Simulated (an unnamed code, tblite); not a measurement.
## A script for Rb₃Sb (GFN2-xTB)

These are simulated results from tblite 0.8.0, not measurements. The cell was built from a prototype and was relaxed with r2SCAN in plane waves (unnamed code). Not every such cell is a known phase. All runs are without spin polarisation.

It is cubic, Fm-3m (No. 225); a = 8.836 Å in the conventional setting, 43.12 Å³ an atom. Rb has 4 Rb at 3.83 Å and 4 Sb at 3.83 Å; Rb has 8 Rb at 3.83 Å and 6 Sb at 4.42 Å; Sb has 14 Rb at 3.83–4.42 Å.

tblite solves periodic systems at the zone centre alone, so the script builds a cluster of 1×1×1 conventional cells (16 atoms), which folds in a coarse mesh of k points.

The script, run.py:

```python
import json
from ase import Atoms
from ase.build import make_supercell
from ase.units import Bohr, GPa, Hartree
from tblite.interface import Calculator

atoms = Atoms(['Rb', 'Rb', 'Rb', 'Sb'],
              cell=[[-0.0, 4.41816, 4.41816], [4.41816, -0.0, 4.41816], [4.41816, 4.41816, -0.0]],
              scaled_positions=[[0.25, 0.25, 0.25], [0.75, 0.75, 0.75], [0.5, 0.5, 0.5], [0.0, -0.0, 0.0]],
              pbc=True)
cluster = make_supercell(atoms, [[-1, 1, 1], [1, -1, 1], [1, 1, -1]])
calc = Calculator('GFN2-xTB', cluster.numbers, cluster.positions / Bohr, lattice=cluster.cell[:] / Bohr, periodic=cluster.pbc)
calc.set('temperature', 0.02 / Hartree)
calc.set('max-iter', 150)
res = calc.singlepoint()
levels = res.get('orbital-energies') * Hartree
nv = round(res.get('orbital-occupations').sum() / 2)
cells = len(cluster) // len(atoms)
out = {'energy_per_cell': res.get('energy') * Hartree / cells, 'homo': levels[nv - 1], 'lumo': levels[nv],
       'stress': (-res.get('virial') * Hartree / cluster.get_volume() / GPa).tolist(), 'charges': res.get('charges')[:len(atoms)].tolist(), 'electrons': 2 * nv / cells}
json.dump(out, open('results.json', 'w'))
for key, value in out.items():
    print(key, value)
```

Command: `python run.py`.

What it printed:

```
------------------------------------------------------------
  cycle        total energy    energy error   density error
------------------------------------------------------------
      1     -9.106488398368  -9.2419077E+00   4.4273819E-01
      2     -9.755603129034  -6.4911473E-01   2.1835719E-01
      3     -10.22990294128  -4.7429981E-01   2.6366980E-01
      4     -11.79646449574  -1.5665616E+00   1.8380899E-01
      5     -10.84352824784   9.5293625E-01   2.5508700E-01
      6     -8.920484729458   1.9230435E+00   4.5842403E-01
      7     -11.81298610094  -2.8925014E+00   1.6401714E-01
      8     -11.63491605385   1.7807005E-01   1.4962027E-01
      9     -11.73477843617  -9.9862382E-02   1.4165047E-01
     10     -12.16832611068  -4.3354767E-01   8.3595128E-02
     11     -12.36292521175  -1.9459910E-01   4.5099135E-02
     12     -12.32237887515   4.0546337E-02   7.5733587E-02
     13     -12.35652844804  -3.4149573E-02   6.1335836E-02
     14     -12.38482720242  -2.8298754E-02   1.8970696E-02
     15     -12.39151956294  -6.6923605E-03   1.3322935E-02
     16     -12.39449372741  -2.9741645E-03   7.0305902E-03
     17     -12.39463271077  -1.3898337E-04   4.2734154E-03
     18     -12.39518131657  -5.4860579E-04   2.2089542E-03
     19     -12.39520059219  -1.9275625E-05   8.3262227E-04
     20     -12.39521844956  -1.7857370E-05   1.5100279E-04
     21     -12.39521914196  -6.9239992E-07   7.1480507E-05
     22     -12.39521933358  -1.9161523E-07   5.3543941E-05
     23     -12.39521934063  -7.0544388E-09   4.2315104E-05
     24     -12.39521934874  -8.1103266E-09   3.8272732E-05
     25     -12.39521934577   2.9706619E-09   4.0795171E-05
     26     -12.39521936163  -1.5863565E-08   1.9634541E-05
------------------------------------------------------------

energy_per_cell -84.32277472653294
homo -11.932816613458199
lumo -8.265887383495292
stress [[4.928926960107295, -6.188467669499944e-06, -6.188467681583029e-06], [-6.188467669328075e-06, 4.928926960108698, -6.188467657267812e-06], [-6.1884676815858775e-06, -6.1884676573051775e-06, 4.928926960108158]]
charges [0.6018387338154656, 0.6018295344444349, 0.7378140010409541, -1.9415010767969898]
electrons 8.0
```

The cycle table is in hartree for the whole cluster, and the lines after it are in eV (the energy for one cell). The printed stress is in GPa and positive in compression, and the pressure is its mean diagonal.

GFN2-xTB gives a gap of 3.67 eV. On the same cell, plane-wave PBE (unnamed code, 6×6×6 k points and the special points) gives a gap of 0.53 eV and r2SCAN a gap of 1.05 eV; on shared hosts these took about 5 and 12 core-seconds on the 4-atom cell. Spin-orbit coupling, left out in all these runs, can cut or reorder the gap by tenths of an eV, up to about 1 eV with Pb or Bi. xTB was fitted to molecules, so gaps, charges and pressures of solids can be far off, and the gap also depends on the size of the cluster.

The same script was run on cells scaled at fixed shape and fractional coordinates:

```tsv
volume (Å³/atom)	energy (meV/atom)	pressure (GPa, positive in compression)	gap (eV)
37.95	253.9	11.74	4.67
40.53	100.1	7.62	4.12
43.12	0.0	4.93	3.67
45.71	-64.5	3.15	3.28
48.30	-105.2	1.96	2.94
```

The minimum lies beyond the largest of these volumes.

xTB was fitted mostly to molecules, and a small cluster samples few k points, so gaps, pressures and kinks along a curve can be far from a solid's.

No spin-orbit coupling is included; it can move band edges with weight on the heavy atoms by tenths of an eV.
